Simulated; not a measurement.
Run on MgPd (CsCl type): DFT, PBE, all-electron LAPW, scalar-relativistic. This run: bulk in the slab's orientation.

The cell comes from a relaxation on PAW files under the same functional, begun from a prototype that needn't be the stable phase.

Command: `dft run input.yaml --threads 2 --pin off --max-ram 5120MiB --backend cpu --events-out ev --progress --plain --runs-dir out` It took 18 s on 2 threads of Arm Neoverse V1, on a shared host, peak memory 0.49 GiB.

```yaml
crystal:
  lattice:
    - [0.0, 0.0, 3.1872684232]
    - [3.1872684232, -3.1872684232, 0.0]
    - [3.1872684232, 3.1872684232, 0.0]
  atoms:
    - { symbol: Mg, position: [0.0, 0.0, 0.0] }
    - { symbol: Mg, position: [0.0, 0.5, 0.5] }
    - { symbol: Pd, position: [0.5, 0.5, 0.0] }
    - { symbol: Pd, position: [0.5, 0.0, 0.5] }
kpoints:
  mp_grid: { grid: [10, 7, 7] }
scf:
  occupations: { method: fermi_dirac, width: 0.1 }
hamiltonian:
  xc: pbe
  pseudopotentials: { kind: all_electron, lapw: { basis_error: 0.001 } }
output:
  forces: true
  stress: true
  eigenvalues: true
```

Output:

```
LAPW: plane waves up to 7.493 Å⁻¹, error target 1.0e-3 eV per atom; small_component_spin mean_spin; Mg in spheres of 1.244 Å, 10 of its electrons in bands, Dirac shells []; Pd in spheres of 1.516 Å, 18 of its electrons in bands, Dirac shells [] (how accurate: hamiltonian.pseudopotentials.lapw.basis_error, Limitations)
Engine: dft
Pseudopotentials: kind: all_electron
Pseudopotential: Mg, LAPW, valence charge 10, lapw/all_electron/scalar/gaussian/Mg, Koelling and Harmon's equation, gaussian nucleus
Pseudopotential: Pd, LAPW, valence charge 18, lapw/all_electron/scalar/gaussian/Pd, Koelling and Harmon's equation, gaussian nucleus
Functional definition: PBE
  parameter kappa = 0.804
  parameter beta = 0.06672455060314922
  exchange = pbe_x(kappa = kappa, mu = beta*pi^2/3)
  correlation = pbe_c(beta = beta)
Crystal: 4 atoms, lattice volume = 64.757 Å³
Basis set: ecut = 213.92877275483647 eV, 479 PW (Γ), exchange–correlation at level 2
Bands: 34, of which v1, the nominal top of the filled ones, is band 28 counted from 1 (27 counted from 0)
Symmetry: 32 space group operations
Space group: Pm-3m (ITA 221), of the structure as read, at distance tolerance 4.0e-5 Å
k-points: 60 of 490
Non-local potential: Mg, projectors of the file, none
Non-local potential: Pd, projectors of the file, none
Initial density: superposition of atomic densities (chi_scale 0.1, normalization cell, long waves kept (reshape's long-wave potential 0.00 eV rms))
Initial wavefunctions: plane waves of lowest kinetic energy (no species holds an atomic orbital)
Functional: x = pbe(κ = 0.804, μ = 0.2195149727645171), c = pbe(β = 0.06672455060314922)
iter 1 solved again at ethr=3.39e-3 eV; its pass at ethr=1.00e-1 eV (dr2=1.90e0 eV) is discarded
SCF iter   1: F=—  HF=-285522.745121 eV  |F-HF|=—  |Δ(HF+E_count)|=         —  Δρ=4.92e-2  dr2=1.90e0  ethr=3.39e-3  ⟨swp⟩=2.0  Hψ=14463  notcnv=0
preconditioner: auto → Kerker (q_TF=auto, 2.663 Å⁻¹)  [metal: Δε(μ)=0.020 eV  Ē_g=7.000 eV  σ=0.100 eV  W_gap=0.05  n_scr=18 (ndim 8)  ℏωp=22.6 eV  f_vac=0.000  D(μ)=1.61/eV (n_scr^D=10)]
SCF iter   2: F=—  HF=-285523.660506 eV  |F-HF|=—  |Δ(HF+E_count)|=   9.15e-1  Δρ=3.41e-2  dr2=1.17e0  ethr=3.39e-3  ⟨swp⟩=3.0  Hψ=7050  notcnv=0
iter 3 solved again at ethr=9.18e-5 eV; its pass at ethr=2.10e-3 eV (dr2=5.14e-2 eV) is discarded
SCF iter   3: F=—  HF=-285519.095728 eV  |F-HF|=—  |Δ(HF+E_count)|=    4.56e0  Δρ=7.58e-3  dr2=5.13e-2  ethr=9.18e-5  ⟨swp⟩=2.0  Hψ=10568  notcnv=0
SCF iter   4: F=—  HF=-285519.059672 eV  |F-HF|=—  |Δ(HF+E_count)|=         —  Δρ=4.81e-3  dr2=1.37e-2  ethr=9.15e-5  ⟨swp⟩=2.0  Hψ=5843  notcnv=0
the basis was enlarged: its passes take 295.2 KiB over the memory plan, 2 of 2 planned eigensolver slots
SCF iter   5: F=—  HF=-285519.055260 eV  |F-HF|=—  |Δ(HF+E_count)|=   4.41e-3  Δρ=1.80e-3  dr2=2.77e-3  ethr=2.45e-5  ⟨swp⟩=2.0  Hψ=5843  notcnv=0
SCF iter   6: F=—  HF=-285519.055083 eV  |F-HF|=—  |Δ(HF+E_count)|=   1.77e-4  Δρ=3.45e-4  dr2=1.22e-4  ethr=4.94e-6  ⟨swp⟩=2.0  Hψ=5843  notcnv=0
SCF iter   7: F=—  HF=-285519.055013 eV  |F-HF|=—  |Δ(HF+E_count)|=   7.01e-5  Δρ=1.80e-4  dr2=3.27e-5  ethr=2.18e-7  ⟨swp⟩=2.0  Hψ=5843  notcnv=0
SCF iter   8: F=—  HF=-285519.055008 eV  |F-HF|=—  |Δ(HF+E_count)|=   4.35e-6  Δρ=1.08e-4  dr2=1.30e-5  ethr=5.83e-8  ⟨swp⟩=2.0  Hψ=5843  notcnv=0
SCF iter   9: F=—  HF=-285519.055002 eV  |F-HF|=—  |Δ(HF+E_count)|=   6.28e-6  Δρ=2.71e-5  dr2=9.34e-7  ethr=2.32e-8  ⟨swp⟩=2.0  Hψ=5843  notcnv=0
SCF iter  10: F=—  HF=-285519.055002 eV  |F-HF|=—  |Δ(HF+E_count)|=   1.95e-7  Δρ=6.70e-6  dr2=1.64e-8  ethr=1.67e-9  ⟨swp⟩=2.0  Hψ=5843  notcnv=0
SCF iter  11: F=-285519.055002 eV  HF=-285519.055002 eV  |F-HF|=1.23e-8  |Δ(HF+E_count)|=   2.11e-8  Δρ=1.46e-6  dr2=8.08e-10  ethr=2.93e-11  ⟨swp⟩=2.2  Hψ=5863  notcnv=0
SCF 1 converged in 11 iterations: F = -285519.055002 eV  dr2 = 8.08e-10
SCF converged after 11 iterations
Free energy (F): -285519.055002 eV
Harris-Foulkes:  -285519.055002 eV  (|F-HF|=1.23e-8)
Internal energy: -285519.008205 eV  (E = F + TS)
E sigma→0 (E₀):  -285519.031604 eV
Entropy (-TS):   -0.046797 eV (-11.699 meV/atom)
Fermi energy:    13.860438 eV
--- Per-component energies (eV) ---
  E_band       = -1039.790718
  E_kinetic    = 297512.455784
  E_xc         = -8743.981955
  E_electrostatic = -574287.482034  (all electrons and nuclei)
  E_smearing   = -0.046797  (= −TS)
  E_closure    = 0.000000  (closes the sum)
  E_atoms      = -285505.703028  (free atoms, spherical and without spin; not in F)
  Σ components = -285519.055002   (vs F -285519.055002, Δ=0.00e0)
  Basis errors (estimates in eV, not in F): energy 2.8e-4 per atom: plane waves 2.3e-4 (1.2e-4 summed), levels above the bands 8.3e-33, relativity 3.4e-8, radial functions 4.6e-5, core shells 3.7e-7; eigenvalues (radial functions only) 2.1e-6; not estimated: angular momenta, meshes, grids; target (lapw.basis_error) 1.0e-3; muffin-tin radii Mg 1.244 Å, Pd 1.516 Å
--- Forces (eV/Å), atoms counted from 1 ---
  atom   1  Mg    -0.00000000     0.00000000     0.00000000
  atom   2  Mg    -0.00000000     0.00000000     0.00000000
  atom   3  Pd     0.00000000     0.00000000     0.00000000
  atom   4  Pd     0.00000000     0.00000000     0.00000000
  max |Σ_I F_I| component: 2.50e-31 eV/Å
--- Stress (GPa, compression-positive) ---
       -0.131555      -0.000000       0.000000
       -0.000000      -0.131555      -0.000000
        0.000000      -0.000000       0.118473
  P = ⅓ Tr σ = -0.0482 GPa (-0.482 kbar)
--- Band table (eV; the first three rows and the last of 60) ---
  k-point 0: bands = ["-70.5316", "-70.5272", "-61.2771", "-61.2751", "-36.2968", "-36.2968", "-36.2579", "-36.2579", "-36.2538", "-36.2467", "-28.0431", "-28.0431", "-28.0273", "-28.0273", "-28.0268", "-28.0245", "6.3498", "9.1455", "9.9218", "9.9250", "10.2376", "11.2007", "11.2007", "11.8146", "11.8165", "11.8165", "12.4947", "13.6074", "13.6074", "16.4123", "18.8278", "20.7621", "20.7621", "20.7622"]
  k-point 1: bands = ["-70.5314", "-70.5274", "-61.2770", "-61.2752", "-36.2949", "-36.2948", "-36.2598", "-36.2597", "-36.2535", "-36.2471", "-28.0426", "-28.0423", "-28.0283", "-28.0280", "-28.0267", "-28.0247", "6.5162", "9.2107", "9.9661", "9.9825", "10.1689", "11.2227", "11.2302", "11.7306", "11.7748", "11.7850", "12.0722", "12.8389", "14.1388", "17.0142", "19.2925", "19.9927", "20.2330", "20.9918"]
  k-point 2: bands = ["-70.5308", "-70.5280", "-61.2767", "-61.2755", "-36.2895", "-36.2893", "-36.2652", "-36.2650", "-36.2524", "-36.2480", "-28.0410", "-28.0402", "-28.0311", "-28.0303", "-28.0265", "-28.0251", "7.0024", "9.2214", "10.0328", "10.0748", "10.1654", "11.2881", "11.3134", "11.4489", "11.4926", "11.6660", "11.6974", "11.7409", "15.0903", "17.6049", "18.6902", "19.3042", "20.7659", "21.6586"]
  k-point 59: bands = ["-70.5273", "-70.5271", "-61.2752", "-61.2751", "-36.2966", "-36.2947", "-36.2929", "-36.2926", "-36.2528", "-36.2509", "-28.0431", "-28.0428", "-28.0426", "-28.0423", "-28.0259", "-28.0251", "9.1734", "9.1839", "10.2003", "10.3251", "11.0696", "11.0713", "11.1948", "11.2306", "12.2155", "12.4996", "13.4716", "13.5991", "13.7998", "13.8004", "16.4296", "16.8357", "18.8508", "19.0315"]
```

Next run, as changes to the input before:

```diff
   lattice:
-    - [0.0, 0.0, 3.1872684232]
-    - [3.1872684232, -3.1872684232, 0.0]
-    - [3.1872684232, 3.1872684232, 0.0]
+    - [3.1872684232, 0.0, 0.0]
+    - [0.0, 4.5074782311, 0.0]
+    - [0.0, 0.0, 20.5075]
   atoms:
-    - { symbol: Mg, position: [0.0, 0.0, 0.0] }
-    - { symbol: Mg, position: [0.0, 0.5, 0.5] }
-    - { symbol: Pd, position: [0.5, 0.5, 0.0] }
-    - { symbol: Pd, position: [0.5, 0.0, 0.5] }
+    - { symbol: Mg, position: [0.75, 0.25, 0.3901017132] }
+    - { symbol: Pd, position: [0.25, 0.75, 0.3901017132] }
+    - { symbol: Mg, position: [0.75, 0.75, 0.5] }
+    - { symbol: Pd, position: [0.25, 0.25, 0.5] }
+    - { symbol: Mg, position: [0.75, 0.25, 0.6098982868] }
+    - { symbol: Pd, position: [0.25, 0.75, 0.6098982868] }
 kpoints:
-  mp_grid: { grid: [10, 7, 7] }
+  mp_grid: { grid: [10, 7, 1] }
 scf:
   eigenvalues: true
+  populations: true
+  dos: { projected: true, de: 0.2, e_range: [-14, 8] }
+efield:
+  axis: 3
+  amplitude: 0
+  dipole_correction: true
```

Command: `dft run input.yaml --threads 2 --pin off --max-ram 5120MiB --backend cpu --events-out ev --progress --plain --runs-dir out` It took 90 s on 2 threads of Arm Neoverse V1, with other jobs on the host, peak memory 0.74 GiB.

Results part of the output:

```
SCF 1 converged in 10 iterations: F = -428276.545184 eV  dr2 = 3.09e-8
SCF converged after 10 iterations
Free energy (F): -428276.545184 eV
Harris-Foulkes:  -428276.545184 eV  (|F-HF|=1.54e-8)
Internal energy: -428276.464450 eV  (E = F + TS)
E sigma→0 (E₀):  -428276.504817 eV
Entropy (-TS):   -0.080734 eV (-13.456 meV/atom)
Fermi energy:    1.786825 eV
Dipole field:    D = -0.000000 V/Å  (p = -0.000000 e·Å, saw-weighted, corrected)
Work function:   Φ+ = 4.2492 eV   Φ− = 4.2492 eV
Levels:          The Fermi level and band energies are counted from a zero that moves with the ramp; work functions are not
--- Per-component energies (eV) ---
  E_band       = -2558.521834
  E_kinetic    = 446260.983389
  E_xc         = -13112.751361
  E_efield     = 0.000000  (sawtooth field / dipole correction)
  E_electrostatic = -861424.696479  (all electrons and nuclei)
  E_smearing   = -0.080734  (= −TS)
  E_closure    = 0.000000  (closes the sum)
  E_atoms      = -428258.554542  (free atoms, spherical and without spin; not in F)
  Σ components = -428276.545184   (vs F -428276.545184, Δ=0.00e0)
[... lines left out ...]
  atom   6  Pd     0.00000000     0.00000000    -0.47948356
  max |Σ_I F_I| component: 1.00e-7 eV/Å
--- Stress (GPa, compression-positive) ---
       -1.742460       0.000000       0.000000
        0.000000      -0.944854       0.000000
        0.000000       0.000000      -0.655507
  P = ⅓ Tr σ = -1.1143 GPa (-11.143 kbar)
--- Band table (eV; the first three rows and the last of 24) ---
  k-point 0: bands = ["-82.5034", "-82.1311", "-82.1311", "-73.7424", "-73.7424", "-73.3520", "-48.2565", "-48.2489", "-48.2392", "-47.9416", "-47.9409", "-47.8779", "-47.8779", "-47.8144", "-47.8141", "-40.5302", "-40.5295", "-40.4839", "-40.4838", "-40.4799", "-40.4799", "-40.1159", "-40.1046", "-40.1040", "-5.0235", "-3.4136", "-2.5636", "-1.9338", "-1.7001", "-1.5123", "-1.4243", "-0.7924", "-0.6143", "-0.6091", "-0.3721", "-0.2318", "-0.1960", "-0.0768", "0.0129", "0.1236", "0.1991", "0.6776", "1.9832", "2.5582", "4.5441", "5.1653", "5.8693", "5.9693", "6.6075", "6.7336", "6.9231"]
  k-point 1: bands = ["-82.5034", "-82.1311", "-82.1311", "-73.7424", "-73.7424", "-73.3520", "-48.2566", "-48.2489", "-48.2392", "-47.9414", "-47.9410", "-47.8779", "-47.8779", "-47.8143", "-47.8142", "-40.5302", "-40.5295", "-40.4840", "-40.4839", "-40.4802", "-40.4802", "-40.1161", "-40.1047", "-40.1040", "-4.8630", "-3.2716", "-2.4502", "-1.9407", "-1.6829", "-1.5578", "-1.4072", "-0.8945", "-0.6283", "-0.6235", "-0.4085", "-0.2657", "-0.1701", "-0.1273", "0.0539", "0.0643", "0.1167", "0.8611", "1.7304", "2.2836", "3.4605", "5.4928", "5.7253", "6.1284", "6.4625", "7.1503", "7.7449"]
  k-point 2: bands = ["-82.5034", "-82.1311", "-82.1311", "-73.7424", "-73.7424", "-73.3521", "-48.2568", "-48.2488", "-48.2390", "-47.9411", "-47.9409", "-47.8779", "-47.8778", "-47.8144", "-47.8140", "-40.5302", "-40.5295", "-40.4841", "-40.4840", "-40.4809", "-40.4808", "-40.1167", "-40.1048", "-40.1040", "-4.3986", "-2.8924", "-2.2716", "-1.9987", "-1.6129", "-1.6126", "-1.3657", "-1.0437", "-0.6669", "-0.6431", "-0.5760", "-0.4167", "-0.1920", "-0.1468", "-0.1089", "0.0934", "0.1303", "0.5082", "1.3619", "1.9381", "3.1378", "4.2468", "5.9700", "6.5769", "6.6113", "7.0364", "8.6206"]
  k-point 23: bands = ["-82.5012", "-82.1289", "-82.1289", "-73.7414", "-73.7414", "-73.3511", "-48.2915", "-48.2532", "-48.2356", "-47.9380", "-47.9372", "-47.9200", "-47.9198", "-47.8107", "-47.8105", "-40.5286", "-40.5283", "-40.5008", "-40.5004", "-40.4790", "-40.4789", "-40.1218", "-40.1148", "-40.1026", "-2.5464", "-2.4442", "-1.9361", "-1.5572", "-1.3697", "-1.0940", "-1.0903", "-0.8811", "-0.6670", "-0.6528", "-0.5018", "-0.4078", "-0.3649", "0.2796", "0.5226", "1.5329", "1.8575", "1.9758", "2.3218", "2.3360", "2.6352", "4.5281", "5.4392", "5.8822", "6.0024", "6.4387", "7.7373"]
--- Löwdin populations: 6 sites ---
  site symbol       q [e]
     0     Mg     11.4700
     1     Pd     45.7346
     2     Mg     11.4061
     3     Pd     45.7431
     4     Mg     11.4700
     5     Pd     45.7346
  spilling = 0.014032 (of n_electrons = 174.000000)
```

Next run (atoms relaxed), as changes to the input before:

```diff
   atoms:
-    - { symbol: Mg, position: [0.75, 0.25, 0.3901017132] }
-    - { symbol: Pd, position: [0.25, 0.75, 0.3901017132] }
-    - { symbol: Mg, position: [0.75, 0.75, 0.5] }
-    - { symbol: Pd, position: [0.25, 0.25, 0.5] }
-    - { symbol: Mg, position: [0.75, 0.25, 0.6098982868] }
-    - { symbol: Pd, position: [0.25, 0.75, 0.6098982868] }
+    - { symbol: Mg, position: [0.75, 0.25, 0.3871098995] }
+    - { symbol: Pd, position: [0.25, 0.75, 0.3964800136] }
+    - { symbol: Mg, position: [0.75, 0.75, 0.4999999926] }
+    - { symbol: Pd, position: [0.25, 0.25, 0.5000000091] }
+    - { symbol: Mg, position: [0.75, 0.25, 0.6128901116] }
+    - { symbol: Pd, position: [0.25, 0.75, 0.6035199736] }
 kpoints:
   eigenvalues: true
-  populations: true
-  dos: { projected: true, de: 0.2, e_range: [-14, 8] }
+relax:
+  f_tol: 0.01
+  max_steps: 12
 efield:
```

Results part of the output:

```
SCF converged after 2 iterations
Free energy (F): -428276.625093 eV
Harris-Foulkes:  -428276.625093 eV  (|F-HF|=5.09e-8)
Internal energy: -428276.539491 eV  (E = F + TS)
E sigma→0 (E₀):  -428276.582292 eV
Entropy (-TS):   -0.085601 eV (-14.267 meV/atom)
Fermi energy:    1.892028 eV
Dipole field:    D = 0.000000 V/Å  (p = 0.000000 e·Å, saw-weighted, corrected)
Work function:   Φ+ = 4.0857 eV   Φ− = 4.0858 eV
Levels:          The Fermi level and band energies are counted from a zero that moves with the ramp; work functions are not
--- Per-component energies (eV) ---
  E_band       = -12225.687224
[... lines left out ...]
  k-point 1: bands = ["-322.6047", "-322.5991", "-322.5922", "-322.5888", "-322.5884", "-322.3953", "-322.3953", "-322.3852", "-322.3852", "-322.3807", "-322.3807", "-322.3607", "-322.3607", "-322.3579", "-322.3579", "-82.3378", "-82.1184", "-82.1184", "-73.7066", "-73.7065", "-73.1048", "-48.0875", "-48.0858", "-48.0740", "-47.9139", "-47.9125", "-47.8673", "-47.8672", "-47.8140", "-47.8136", "-40.4968", "-40.4963", "-40.4457", "-40.4456", "-40.4429", "-40.4429", "-39.8695", "-39.8612", "-39.8567", "-4.7834", "-3.2096", "-2.4202", "-1.7674", "-1.6282", "-1.5580", "-1.4106", "-0.9221", "-0.5488", "-0.4880", "-0.2980", "-0.1294", "-0.0970", "-0.0514", "0.0908", "0.1021", "0.1348", "0.8337", "1.8084", "2.3723", "3.6254", "5.4904", "5.9674", "6.0536", "6.4827", "7.2434", "8.0001", "8.0865", "8.3492", "8.6535"]
  k-point 2: bands = ["-322.6047", "-322.5991", "-322.5922", "-322.5888", "-322.5884", "-322.3953", "-322.3953", "-322.3852", "-322.3852", "-322.3807", "-322.3807", "-322.3607", "-322.3607", "-322.3579", "-322.3579", "-82.3378", "-82.1184", "-82.1184", "-73.7066", "-73.7066", "-73.1049", "-48.0871", "-48.0865", "-48.0739", "-47.9134", "-47.9125", "-47.8673", "-47.8672", "-47.8141", "-47.8132", "-40.4969", "-40.4963", "-40.4458", "-40.4457", "-40.4435", "-40.4435", "-39.8701", "-39.8612", "-39.8568", "-4.3112", "-2.8397", "-2.2233", "-1.8551", "-1.6005", "-1.5015", "-1.3654", "-1.0835", "-0.5703", "-0.5524", "-0.4839", "-0.2540", "-0.1780", "-0.1661", "-0.0605", "0.1319", "0.1734", "0.5476", "1.4099", "2.0719", "3.2657", "4.4984", "5.9317", "6.4960", "6.6762", "7.0032", "8.5635", "8.6593", "8.9594", "9.3472"]
  k-point 23: bands = ["-322.6047", "-322.5991", "-322.5922", "-322.5888", "-322.5884", "-322.3953", "-322.3953", "-322.3852", "-322.3852", "-322.3807", "-322.3807", "-322.3607", "-322.3607", "-322.3579", "-322.3579", "-82.3356", "-82.1162", "-82.1162", "-73.7056", "-73.7056", "-73.1038", "-48.1162", "-48.0836", "-48.0834", "-47.9109", "-47.9098", "-47.9094", "-47.9080", "-47.8104", "-47.8094", "-40.4953", "-40.4950", "-40.4624", "-40.4621", "-40.4417", "-40.4416", "-39.8740", "-39.8682", "-39.8599", "-2.4937", "-2.3830", "-1.9350", "-1.4767", "-1.3172", "-1.0749", "-1.0653", "-0.7345", "-0.6893", "-0.5834", "-0.4661", "-0.3501", "-0.2978", "0.4026", "0.6084", "1.7873", "1.9720", "2.0389", "2.3712", "2.4182", "2.7831", "4.6131", "5.5024", "5.7701", "5.8644", "6.6593", "7.8323", "8.3879", "8.3880", "9.0931"]
--- Relaxed structure (2 steps of the walk, 2 accepted, 0 SCFs on fresh bases) ---
  F+E_penalty+E_count = -428276.62509260 eV   max|allowed force component| = 2.223e-3 eV/Å
  atoms:
    - { symbol: Mg, position: [0.7500000000000001, 0.25, 0.3871098995] }
    - { symbol: Pd, position: [0.25, 0.7500000000000001, 0.3964800136] }
    - { symbol: Mg, position: [0.7500000000000001, 0.7500000000000001, 0.4999999926] }
    - { symbol: Pd, position: [0.25, 0.25, 0.5000000091] }
    - { symbol: Mg, position: [0.7500000000000001, 0.25, 0.6128901116] }
    - { symbol: Pd, position: [0.25, 0.7500000000000001, 0.6035199736] }
```
